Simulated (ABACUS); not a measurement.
Here is an ABACUS 3.10.1 calculation.

INPUT

```
INPUT_PARAMETERS
suffix              TaSe2
calculation         scf
basis_type          pw
pseudo_dir          ./
symmetry            1
dft_functional      GGA_X_AM05+GGA_C_AM05
ecutwfc             87
pseudo_rcut         7
nspin               1
nbands              24
ks_solver           dav
smearing_method     fd
smearing_sigma      0.00367493
scf_thr             1e-08
scf_nmax            100
mixing_type         broyden
mixing_beta         0.3
cal_force           1
mixing_ndim         12
efield_flag         1
dip_cor_flag        1
efield_dir          2
efield_pos_max      0.97
efield_pos_dec      0.06
efield_amp          0
kpar                4
```

The input STRU:

```
ATOMIC_SPECIES
Ta 180.9479 Ta_ONCV_PBE-1.2.upf
Se 78.9710 Se_ONCV_PBE-1.2.upf

LATTICE_CONSTANT
1.8897261246

LATTICE_VECTORS
3.4717300000 0.0000000000 0.0000000000
-1.7358600000 3.0066000000 0.0000000000
0.0000000000 0.0000000000 30.3361900000

ATOMIC_POSITIONS
Direct

Ta
0.0
1
0.6666700000 0.3333300000 0.3006100000 1 1 1

Se
0.0
2
0.3333300000 0.6666700000 0.3558400000 1 1 1
0.3333300000 0.6666700000 0.2453700000 1 1 1
```

KPT

```
K_POINTS
0
Gamma
9 9 1 0 0 0
```

Potentials or basis: SG15 ONCV 1.2 PBE, plane waves.

Run with:

```bash
$ OMP_NUM_THREADS=1 mpirun -np 4 abacus > log
```

Estimate the largest force.

0.282 eV/Å.

What does it give for the band gap on the k mesh?

None (metal or under the smearing width).

Forces in eV/Å, atoms in the order of the input:
```
Ta   0.000  0.000  0.000
Se   0.000  0.000 -0.278
Se   0.000  0.000  0.282
```

Caveat: the potentials were made for another functional, which shifts forces and pressure. The run has no spin-orbit coupling, so splittings on Ta are missing.

The AM05 single point behind this (3 atoms in its input) took 4.5 min of wall time on 4 MPI ranks of Intel Xeon Platinum 8488C (Sapphire Rapids). The host was shared with other jobs, which can slow a run.
